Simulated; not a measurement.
SiO₂: stable or not

It was reached by relaxing an invented guess, and it needn't be the stable form of this composition.

Method: DFT PBE+D3(BJ), scalar-relativistic, plane waves, PAW. Plane waves to 420 eV, a 10×10×1 mesh through Γ for the 6-atom cell and 0.02 eV Gaussian smearing; no spin polarisation.

This is a two-dimensional sheet: the third axis spans vacuum and isn't periodic.

```cif
data_structure
_symmetry_space_group_name_H-M 'P 1'
_symmetry_Int_Tables_number 1
_cell_length_a 2.6880
_cell_length_b 2.6880
_cell_length_c 36.2543
_cell_angle_alpha 90.000
_cell_angle_beta 90.000
_cell_angle_gamma 120.003
_cell_volume 226.85
loop_
_atom_site_label
_atom_site_type_symbol
_atom_site_fract_x
_atom_site_fract_y
_atom_site_fract_z
_atom_site_occupancy
Si1 Si 0.58288 0.41693 0.22624 1
Si2 Si 0.91712 0.08307 0.35301 1
O1 O 0.91625 0.08356 0.25148 1
O2 O 0.24955 0.75025 0.20093 1
O3 O 0.25045 0.74975 0.37831 1
O4 O 0.58375 0.41644 0.32776 1
```

Energies over the elements count from the elements' standard structures at the same level (O₂ as a molecule), with no fitted energy shifts.

Problem. These tests were run: energy against the elements; random kick, then relaxation without symmetry; phonons on a 2×2×1 q mesh. What do they show?

Solution.

```json
{"test": "energy against the elements", "result": "−2.512 eV/atom"}
{"test": "random kick, then relaxation without symmetry", "result": "returns"}
{"test": "phonons on a 2×2×1 q mesh", "result": "no imaginary mode on the mesh"}
```

It fails none of these tests. Whether a mixture of other phases lies lower isn't tested here.

The kick test ran on a coarse mesh. The run for the phonons used a 10×10×1 k mesh.

Wall times, where recorded: PBE+D3(BJ) single point (6 atoms), 8.5 s; PBE+D3(BJ) cell relaxation (2 runs, 6 atoms), 54 to 65 s each; PBE+D3(BJ) phonon run, 19 min. They ran on one thread of Intel Xeon 6975P-C (Granite Rapids). Launch command: `dft run input.yaml --threads 1 --pin off --max-ram 2560MiB --backend cpu --events-out ev --progress --plain --runs-dir out`. Each time covers all that its run computed. The hosts were shared, and the program was a development build.
